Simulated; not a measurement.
All numbers below come from DFT PBE, scalar-relativistic, plane waves, PAW. All cells share a 420 eV cutoff and Γ-centred k meshes spaced at most about 0.3 Å⁻¹ (about 0.25 or finer for metals, 2π included). No spin polarisation in the final relaxations.

All energies are static (0 K, no zero-point motion).

Two forms of SiTe5 were relaxed alike.

A.

```
Si Te
1.0
     6.16202    0.00000    0.00000
    -3.08101    5.33647    0.00000
     0.00000    0.00000    5.74313
Si Te
1 5
Direct
  0.00000 0.00000 0.00000
  0.33333 0.66667 0.00000
  0.66667 0.33333 0.00000
  0.50000 0.00000 0.50000
  0.50000 0.50000 0.50000
  0.00000 0.50000 0.50000
```

B.

```
Si Te
1.0
     5.55240    0.00000    0.00000
    -2.77620    4.80852    0.00000
     0.00000    0.00000    6.31688
Si Te
1 5
Direct
  0.00000 0.00000 0.50000
  0.33333 0.66667 0.27410
  0.66667 0.33333 0.27410
  0.66667 0.33333 0.72590
  0.33333 0.66667 0.72590
  0.00000 0.00000 0.00000
```

**Question.** Which form is favoured at zero pressure, and by what margin per atom?

**Answer.** B is lower, by 281 meV/atom. A has the CaCu5 type, space group P6/mmm (No. 191), 31.5 Å³/atom and no gap on its mesh; B has space group P6/mmm (No. 191), 28.1 Å³/atom and no gap. Counting Te atoms around Si (those within 1.25 times the shortest such distance or 1.15 times the sum of covalent radii, 1.27 where that leaves under three; a plus sign parts nearer from farther groups; the shortest distance is added where it exceeds 1.18 times the sum of covalent radii), A has Si 6+12 from 3.6 Å and B has Si 2+12 from 3.2 Å. B holds Te–Te pairs (shortest 2.85 Å); in A the shortest Te–Te distance is 3.08 Å, near bonding range too. The denser one is the lower, and pressure would at first widen the difference. Even the lower one lies +0.47 eV/atom against the reference forms of the elements (uncorrected), so neither is stable at this level. In A, Si is surrounded by 6 Te at 3.56 Å (long against covalent radii, as for large ions); Te on a site of symmetry -6m2 has 9 Te at 3.38–3.56 Å and 3 Si at 3.56 Å; Te on a site of symmetry mmm is surrounded by 4 Te at 3.08 Å and 4 Te at 3.38 Å. In B, Si is surrounded by 2 Te at 3.16 Å and 12 Te at 3.51 Å; Te on a site of symmetry 3m has 1 Te at 2.85 Å, 3 Te at 3.21 Å, 1 Te at 3.46 Å, 3 Si at 3.51 Å and 3 Te at 3.64 Å; Te on a site of symmetry 6/mmm has 2 Si at 3.16 Å and 12 Te at 3.64 Å. Both come from invented guesses. A third cell relaxed alike, in P-6m2, lies 230 meV/atom below the lower of the two.

These runs have no spin–orbit coupling, which can matter for Te. Cells relaxed within their symmetry can be saddle points.

B's advantage over A probably comes from its Te–Te pairs at 2.85 Å, close to a normal single bond, together with denser packing. In A the shortest Te–Te contacts, at 3.08 Å, are stretched and spread over four neighbours, which suggests weaker, delocalised p bonding. Neither form gives silicon what it normally seeks, a few short, directional sp³ bonds. Even the 3.16 Å Si–Te contacts in B are far longer than a covalent bond, so silicon sits in an oversized cage and gains little from its many neighbours. This misfit is the likely main reason for the positive formation energy.

Counting B's pairs as Te₂²⁻ and silicon as Si⁴⁺ balances the charge but leaves the remaining tellurium neutral, with an open p shell and no close Te partner, in keeping with the missing gap. The ranking therefore compares two poor bonding solutions and doesn't identify a ground state. The P-6m2 cell is clearly better than both, yet it too remains above the elements.

Timing: 3 of the runs behind this (PBE cell relaxation; inputs of 6 atoms) took 78 s to 5.2 min of wall time each, on one thread of Arm Neoverse V2. Launch command: `dft run input.yaml --threads 1 --pin off --max-ram 2560MiB --backend cpu --events-out ev --progress --plain --runs-dir out`. The hosts were shared, and the program was a development build.
